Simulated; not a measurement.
# What a trial cell of Ti2P relaxes into

Level of theory: DFT PBE, scalar-relativistic, plane waves, PAW. Cutoff 420 eV, Γ-centred k mesh, Gaussian smearing, no spin polarisation in the final step.

The start puts Ti2P on the ThSi2 structure type (I4_1/amd, No. 141), with P in place of Th, Ti in place of Si, at a guessed volume.

```xyz
6
Lattice="-1.8561 1.8561 6.4536 1.8561 -1.8561 6.4536 1.8561 1.8561 -6.4536" Properties=species:S:1:pos:R:3 pbc="T T T"
Ti    0.0000    0.0000    5.3759
Ti    1.8561    0.0000    2.1491
Ti    1.8561    0.0000    4.3046
Ti    0.0000    0.0000    7.5314
P     0.0000    0.0000    0.0000
P     0.0000    1.8561    3.2268
```

Steps on the 6×6×6 mesh (6 atoms). 12 of 22 steps are shown, and the free energy counts from the last. Trial steps that were taken back and renewals of the plane-wave basis can be among the rows.

| step | ΔF (meV/atom) | V (Å³/atom) | P (GPa) | largest force component (eV/Å) |
| --- | --- | --- | --- | --- |
| 1 | 1134.5 | 14.82 | 13.43 | 0.385 |
| 3 | 938.5 | 16.28 | 1.92 | 2.030 |
| 5 | 551.2 | 16.81 | -3.71 | 1.689 |
| 7 | 307.1 | 15.70 | 0.94 | 0.586 |
| 9 | 294.5 | 15.52 | 0.30 | 0.022 |
| 11 | 162.5 | 16.08 | 2.54 | 0.072 |
| 12 | 121.8 | 16.16 | 2.42 | 0.145 |
| 14 | 65.2 | 16.31 | 1.36 | 0.114 |
| 16 | 28.2 | 16.39 | -0.19 | 0.038 |
| 18 | 27.7 | 16.35 | 0.04 | 0.005 |
| 20 | 1.1 | 16.51 | 0.39 | 0.100 |
| 22 | 0.0 | 16.61 | 0.10 | 0.021 |

A final relaxation ran on a 18×18×18 mesh. The relaxed crystal, I4_1/amd (No. 141):

```
Ti P
1.0
    -1.52231    1.52231   10.75163
     1.52231   -1.52231   10.75163
     1.52231    1.52231  -10.75163
Ti P
4 2
Direct
  0.43488 0.43488 0.00000
  0.18488 0.68488 0.50000
  0.31512 0.81512 0.50000
  0.56512 0.56512 0.00000
  0.00000 0.00000 0.00000
  0.75000 0.25000 0.50000
```

For Ti2P, the volume per atom is 16.61 Å³, the density is 4.22 g/cm³ and the energy over the elements is -0.39 eV/atom. The gap on the 18×18×18 mesh is 0 eV (a metal).

Energies over the elements count from the elements' standard structures at the same level, with no empirical corrections.

The final run used a 18×18×18 mesh on its 6-atom cell and 0.10 eV smearing. The k mesh leaves about 4 meV/atom of noise in metals.

Symmetry constrained the relaxation, so the result can be a saddle point.

Cost: 3 runs of about 12 core-minutes in all, on Arm Neoverse V1 (shared hosts).